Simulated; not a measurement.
Method: DFT PBE, scalar-relativistic, plane waves, PAW. Cutoff 420 eV, Γ-centred meshes of about 0.25 Å⁻¹ or finer for metals and 0.3 Å⁻¹ for insulators (2π included), Gaussian smearing. No spin polarisation.

All energies are static (0 K, no zero-point motion).

Compare these two cells of KBr, each relaxed at this level.

A.

```xyz
4
Lattice="4.6347 0.0000 0.0000 -2.3174 4.0138 0.0000 0.0000 0.0000 8.1242" Properties=species:S:1:pos:R:3 pbc="T T T"
K     0.0000    0.0000    4.0621
K     0.0000    0.0000    0.0000
Br    2.3174    1.3379    6.0931
Br    0.0000    2.6759    2.0310
```

B.

```xyz
8
Lattice="4.6826 0.0000 0.0000 -2.3413 4.0552 0.0000 0.0000 0.0000 15.9137" Properties=species:S:1:pos:R:3 pbc="T T T"
K     0.0000    2.7035    1.9595
K     2.3413    1.3517    9.9164
K     0.0000    2.7035    5.9973
K     2.3413    1.3517   13.9542
Br    0.0000    0.0000    0.0000
Br    0.0000    0.0000    7.9569
Br    0.0000    2.7035   11.9353
Br    2.3413    1.3517    3.9784
```

Task: Which form is favoured at zero pressure, and by what margin per atom?

Result: B is lower, by 12 meV/atom. A has the nickel arsenide type, space group P6_3/mmc (No. 194), 37.8 Å³/atom and a gap of 4.24 eV on its mesh; B has space group P6_3/mmc (No. 194), 37.8 Å³/atom and a gap of 4.25 eV. Counting Br atoms around K (those within 1.25 times the shortest such distance or 1.15 times the sum of covalent radii), A and B both have K 6. Both come from trial cells of a structure search, whose lowest cell (rock salt type, Fm-3m, 37.7 Å³/atom) lies 13 meV/atom below the lower of the two. The part of the Crystallography Open Database at hand lists KBr in space group No. 225, which no cell shown has.

Kohn–Sham gaps at this level usually fall short of measured ones. With atoms moved at random, A and B came back. Some candidate types were left out of the draw beforehand, so a known form may be missing.

Run times: 3 of the runs behind this (PBE cell relaxation; inputs of 2 to 8 atoms) took 2.5 to 20 s of wall time each, on one thread of Intel Xeon 6975P-C (Granite Rapids). Launch command: `dft run input.yaml --threads 1 --pin off --max-ram 2560MiB --backend cpu --events-out ev --progress --plain --runs-dir out`. The hosts were shared with other jobs. The program was a development build.
